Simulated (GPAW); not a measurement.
# CoO (P-6m2) in GPAW: single point with PBE

Aim: the single point of CoO with PBE.

Everything below comes from runs of GPAW 26.7.0. Logs are shortened: lines on timing, memory, paths and dates and some standing lists are left out, and cuts for length are marked. The log counts tension as positive stress, the text compression.

**1. Starting point**

Symmetry: P-6m2, No. 187, hexagonal system. Conventional cell: a = 2.828 Å, b = 2.828 Å, c = 2.722 Å, α = 90.00°, β = 90.00°, γ = 120.00°. Co (site symmetry -6m2) is surrounded by 6 O at 2.13 Å. O (site symmetry -6m2) is surrounded by 6 Co at 2.13 Å.

The cell was built by a generator and needn't be a form met in nature.

**2. Single point, PBE**

run.py reads:

```python
from ase.dft.bandgap import bandgap
from ase.io import read, write
from ase.units import GPa
from gpaw import GPAW, PW

atoms = read('CoO.xyz')

calc = GPAW(mode=PW(800),
            xc='PBE',
            kpts={'size': (8, 8, 8), 'gamma': True},
            occupations={'name': 'fermi-dirac', 'width': 0.05},
            nbands=30,
            convergence={'density': 1e-05, 'energy': 1e-05},
            maxiter=150,
            txt='gpaw.txt')
atoms.calc = calc
energy = atoms.get_potential_energy()
forces = atoms.get_forces()
stress = atoms.get_stress()
calc.write('gs.gpw')
write('result.traj', atoms)
print(f'Energy: {energy:.6f} eV')
print('Forces (eV/A):')
print(forces.round(4))
print('Stress (GPa):', (stress / GPa).round(3))
print('Fermi level:', round(calc.get_fermi_level(), 4), 'eV')
print(f'Gap: {bandgap(calc)[0]:.4f} eV, direct: {bandgap(calc, direct=True)[0]:.4f} eV')
```

CoO.xyz reads:

```xyz
4
Lattice="-1.4142284151 2.4495063616 2.7217200000 2.8284489434 0.0000045535 2.7217200000 1.4142205283 2.4495109150 0.0000000000" Properties=species:S:1:pos:R:3 pbc="T T T"
Co     1.4142205283      2.4495109150      1.3608600000
Co     1.4142205283      2.4495109151      4.0825800000
O     -0.0000052577      3.2660115177      2.7217200000
O      1.4142231574      0.8165051561      2.7217200000
```

Potentials or basis: GPAW PAW data sets (gpaw-data 1.2.1), pw.

The run is started by

```sh
$ OMP_NUM_THREADS=1 python run.py
```

gpaw.txt:

```text
__  _  _
 | _ |_)|_||  |
 |__||  | ||/\| - 26.7.0

Input parameters:
  mode=PW(ecut=800.0),
  convergence={'density': 1e-05, 'energy': 1e-05},
  kpts=MonkhorstPack(size=(8, 8, 8), gamma=True),
  maxiter=150,
  nbands=30,
  occupations=Occupations(name='fermi-dirac', width=0.05),
  xc=XC(name='PBE')

Diagonalizing LCAO Hamiltonian
Converting LCAO to pw mode

           Co
         O

          OCo

Atoms  # Å, Bohr magnetons
|   | symbol |         x |        y |        z |    initial magnetic moments |
|---|--------|-----------|----------|----------|-----------------------------|
| 0 |     Co |  1.414221 | 2.449511 | 1.360860 | ( 0.0000,  0.0000,  0.0000) |
| 1 |     Co |  1.414221 | 2.449511 | 4.082580 | ( 0.0000,  0.0000,  0.0000) |
| 2 |      O | -0.000005 | 3.266012 | 2.721720 | ( 0.0000,  0.0000,  0.0000) |
| 3 |      O |  1.414223 | 0.816505 | 2.721720 | ( 0.0000,  0.0000,  0.0000) |

Unit cell  # Å
| periodic |         x |        y |        z |  lengths |    angles |
|----------|-----------|----------|----------|----------|-----------|
|      yes | -1.414228 | 2.449506 | 2.721720 | 3.925288 | 68.882266 |
|      yes |  2.828449 | 0.000005 | 2.721720 | 3.925288 | 68.882266 |
|      yes |  1.414221 | 2.449511 | 0.000000 | 2.828449 | 77.222480 |

Number of symmetries: 4
Symmetry operations  # r_c * U_cc + t_c -> r_c
|   | kind |            matrix            |
|---|------|------------------------------|
| 0 |  E   |  1, 0, 0,  0, 1, 0,  0, 0, 1 |
| 1 |  σ   |  1, 0,-1,  0, 1,-1,  0, 0,-1 |
| 2 |  σ   |  0,-1, 1, -1, 0, 1,  0, 0, 1 |
| 3 |  C2  |  0,-1, 0, -1, 0, 0,  0, 0,-1 |

BZ-sampling:
  Number of BZ points: 512
  Number of IBZ points: 95

  Monkhorst-Pack size: [8, 8, 8]
  Monkhorst-Pack shift: [0.0625, 0.0625, 0.0625]

K-points  # in reciprocal-cell coordinates
|     |                                coordinates |     weight |
|-----|--------------------------------------------|------------|
|   0 | (  0.00000000,   0.00000000,   0.00000000) | 0.00195312 |
|   1 | (  0.12500000,  -0.12500000,   0.00000000) | 0.00390625 |
|   2 | (  0.12500000,   0.00000000,   0.00000000) | 0.00781250 |
|   3 | (  0.12500000,   0.00000000,   0.12500000) | 0.00781250 |
|   4 | (  0.12500000,   0.12500000,   0.00000000) | 0.00390625 |
|   5 | (  0.12500000,   0.12500000,   0.12500000) | 0.00781250 |
|   6 | (  0.12500000,   0.12500000,   0.25000000) | 0.00390625 |
|   7 | (  0.25000000,  -0.25000000,   0.00000000) | 0.00390625 |
|   8 | (  0.25000000,  -0.25000000,   0.50000000) | 0.00390625 |
|   9 | (  0.25000000,  -0.12500000,   0.00000000) | 0.00781250 |
| ... |                                            |            |
|  94 | (  0.50000000,   0.50000000,   0.50000000) | 0.00390625 |

Plane wave coefficients: 1961
Cutoff: 800.0 eV

Spin-components: 1 (collinear spins)
Bands:           30
Projectors:      22
Spin-degeneracy: 2
Datatype:        complex128

Parallelization:
  kpt:    1
  domain: 1
  band:   1

Density:
  Valence electrons: 30.0
  Components: 1
  Grid points: [27 27 27]
  Charge: 0.0  # |e|

Potential:
  Grid points: [27 27 27]

species:
  Co:
    name:    Cobalt
    Z:       27.0
    valence: 9
    core:    18
    charge:  0.0  # [|e|]
    compensation charges:
      type: gauss
      rc: 0.32  # [Å]
      lmax: 2
    cutoffs:
      filter: 1.87  # [Å]
      core: 2.55  # [Å]
    projectors
    | kind |    occ | energy [eV] | rcut [Å] |
    |------|--------|-------------|----------|
    |   4s |  2.000 |      -5.469 |    1.005 |
    |   4p |  0.000 |      -1.277 |    1.058 |
    |   3d |  7.000 |      -8.205 |    1.005 |
    |    s |        |      21.742 |    1.005 |
    |    p |        |      25.934 |    1.058 |
    |    d |        |      19.007 |    1.005 |

    Using partial waves for Co as LCAO basis

  O:
    name:    Oxygen
    Z:       8.0
    valence: 6
    core:    2
    charge:  0.0  # [|e|]
    compensation charges:
      type: gauss
      rc: 0.21  # [Å]
      lmax: 2
    cutoffs:
      filter: 1.17  # [Å]
      core: 0.83  # [Å]
    projectors
    | kind |    occ | energy [eV] | rcut [Å] |
    |------|--------|-------------|----------|
    |   2s |  2.000 |     -23.961 |    0.688 |
    |   2p |  4.000 |      -9.029 |    0.598 |
    |    s |        |       3.251 |    0.688 |
    |    p |        |      18.182 |    0.598 |
    |    d |        |       0.000 |    0.619 |

    Using partial waves for O as LCAO basis

Reference energy: -79887.124414  # eV

eigensolver:
  PPCG
  Converge bands: occupied
  niter=2

density mixing:
  MSR1-Mixer
  Pratt-step length: 0.05
  Maximum mixing coefficient: 0.75
  Old densities: 10
  SVD Regularization: 0.005
  Good broyden scale: 1.0
  Trust region scale: 1.0
  Backstep threshold: 4.0
  History deletion threshold: 6.0
  Fourier metric: weight=20.0, sigma=0.015

occupation numbers:
  Fermi-Dirac:
    width: 0.0500  # eV

poisson solver:
  ecut: 6400.0  # eV

xc functional:
  name: PBE with 2 nearest neighbor stencil

convergence criteria:
- Maximum integral of absolute [dens]ity change: 1e-05 electrons / valence electron
- Maximum [total energy] change in last 3 cyles: 1e-05 eV / valence electron
- Maximum integral of absolute [eigenst]ate change: 4e-08 eV^2 / valence electron
maximum number of iterations: 150

SCF iterations
|iter     | |      energy | eigst |  dens |
|---------|-|-------------|-------|-------|
|iter:   1| |  -28.024481 | +0.12 |       |
|iter:   2| |  -27.876050 | -2.04 | -1.14 |
|iter:   3| |  -27.561685 | -1.83 | -1.19 |
|iter:   4| |  -27.510984 | -2.66 | -1.57 |
|iter:   5| |  -27.511981 | -3.82 | -1.89 |
|iter:   6| |  -27.514066 | -4.08 | -2.20 |
|iter:   7| |  -27.514061 | -5.60 | -3.10 |
|iter:   8| |  -27.514065c| -6.88 | -3.55 |
|iter:   9| |  -27.514072c| -6.75 | -3.88 |
|iter:  10| |  -27.514072c| -7.18 | -4.11 |
|iter:  11| |  -27.514072c| -8.34c| -4.99 |
|iter:  12| |  -27.514073c| -8.50c| -5.17c|

Converged in 12 steps
Energy contributions relative to reference atoms: (reference = -79887.124414)

Energy contributions:
  Kinetic:          41.637791
  Coulomb:         -38.567210
  Zero:              0.224554
  External:          0.000000
  Xc:              -30.767920
  Entropy:          -0.082576
  Spinorbit:         0.000000
  ----------------------------
  Free energy:     -27.555360
  Extrapolated:    -27.514073

dipole moment: (2.503985, 7.758379, -0.000003)  # |e|*Ang

Fermi level: 8.796
Eigenvalues  # (at kpt = [0.000, 0.000, 0.000])
| band index |      eig [eV] | occ [0-2] |
|------------|---------------|-----------|
|          0 |       -11.753 |     2.000 |
|        ... |               |           |
|          7 |         5.050 |     2.000 |
|          8 |         6.016 |     2.000 |
|          9 |         7.404 |     2.000 |
|         10 |         8.239 |     2.000 |
|         11 |         8.240 |     2.000 |
|         12 |         8.597 |     1.963 |
[... 8 lines left out ...]
|         21 |        20.841 |     0.000 |
|         22 |        23.331 |     0.000 |
|        ... |               |           |
|         29 |        32.645 |     0.000 |

No gap
No difference between direct/indirect transitions

Forces  # eV/Ang
|        x |        y |        z |
|----------|----------|----------|
| -0.00561 |  0.00324 |  0.00002 |  # Co   0
| -0.00561 |  0.00324 | -0.00002 |  # Co   1
|  0.00563 | -0.00325 | -0.00000 |  # O    2
|  0.00560 | -0.00323 | -0.00000 |  # O    3

Stress tensor  # eV/Ang^3
|         x |         y |         z |
|-----------|-----------|-----------|
|  0.070132 |  0.000039 | -0.000000 |
|  0.000039 |  0.070177 | -0.000000 |
| -0.000000 | -0.000000 |  0.076458 |

# Writing to gs.gpw (mode='')
```

Run time: 2.7 min. Hardware: 1 thread of Arm Neoverse V1, shared host; peak memory 0.28 GiB.

Results:

```yaml
Free_energy: -27.5554 eV
Pressure: -11.6 GPa
Largest_force: 0.006 eV/Å
Band_gap_on_the_k_mesh: none (metal or under the smearing width)
```

Forces in eV/Å, atoms in the order of the input:
```
Co  -0.006  0.003  0.000
Co  -0.006  0.003  0.000
O    0.006 -0.003  0.000
O    0.006 -0.003  0.000
```

Levels at points of the mesh, in eV from the Fermi level:
```tsv
k point	band 12	band 13	band 14	band 15	band 16	band 17	band 18	band 19
(0.00, 0.00, 0.00)	-0.56	-0.20	-0.20	-0.02	0.20	0.20	1.08	1.17
(0.50, 0.00, 0.00)	-0.90	-0.60	-0.60	0.07	0.07	0.51	0.51	5.33
(0.50, 0.00, 0.50)	-0.26	-0.20	-0.20	-0.11	-0.02	0.80	1.17	5.87
(0.50, 0.50, 0.00)	-0.73	-0.40	-0.26	-0.11	0.08	0.08	0.80	5.93
(0.50, 0.50, 0.50)	-0.57	-0.30	-0.30	-0.04	-0.04	0.71	0.71	7.01
```

Caveat: the run has no spin polarisation; semilocal functionals often make such compounds metallic where correlation or magnetic order opens a gap, which also shifts bond lengths.
